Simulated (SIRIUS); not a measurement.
**ZrS2 in SIRIUS: the effect of Hubbard term**

Crystal: ZrS2.

```
Zr S
1.0
     3.64649    0.00000    0.00000
    -1.82325    3.15796    0.00000
     0.00000    0.00000    6.68150
Zr S
1 2
Direct
  0.00000 0.00000 0.50000
  0.00000 0.00000 0.15099
  0.00000 0.00000 0.84901
```

The cell was built by a generator and needn't be a form met in nature.

Alike in all runs:

* Program: SIRIUS 7.10.0
* Task: single point
* Functional: LDA
* Potentials or basis: PseudoDojo 0.4.1 PBE standard (scalar relativistic)
* Cutoff: 915 eV
* Density cutoff: 3659 eV
* k mesh: 6 × 6 × 3
* Occupations: fermi-dirac, width 0.05 eV
* Spin: no spin polarisation
* Libxc names: ["XC_LDA_X", "XC_LDA_C_PW"]
* Energy tol: 1e-08 Ha
* Density tol: 1e-06
* Mixer: anderson
* Mixing beta: 0.7
* Max scf: 100
* Radial cutoff for the potentials' integrals: 6.5 bohr

One run gave: pressure -3.7 GPa; largest force 0.42 eV/Å. Which Hubbard term did it use?
A. Zr d U = 6 eV
B. Zr d U = 2 eV
C. none
D. Zr d U = 8 eV
E. Zr d U = 4 eV

B.

```csv
Hubbard term,pressure (GPa),largest force (eV/Å)
none,-4.9,0.69
Zr d U = 2 eV,-3.7,0.42
Zr d U = 4 eV,-2.2,0.05
Zr d U = 6 eV,0.6,0.52
Zr d U = 8 eV,4.5,0.75
```

Caveats: the potentials were made for another functional, which shifts forces and pressure; U without spin polarisation on a metal has little footing (some runs).

Wall-clock times with 3 atoms in the input: LDA single point, 1.9 min; LDA+U single point (4 runs), 2.8 to 4.5 min each. They ran on one thread of Arm Neoverse V1. Each time covers all that its run computed. The hosts were shared with other jobs.
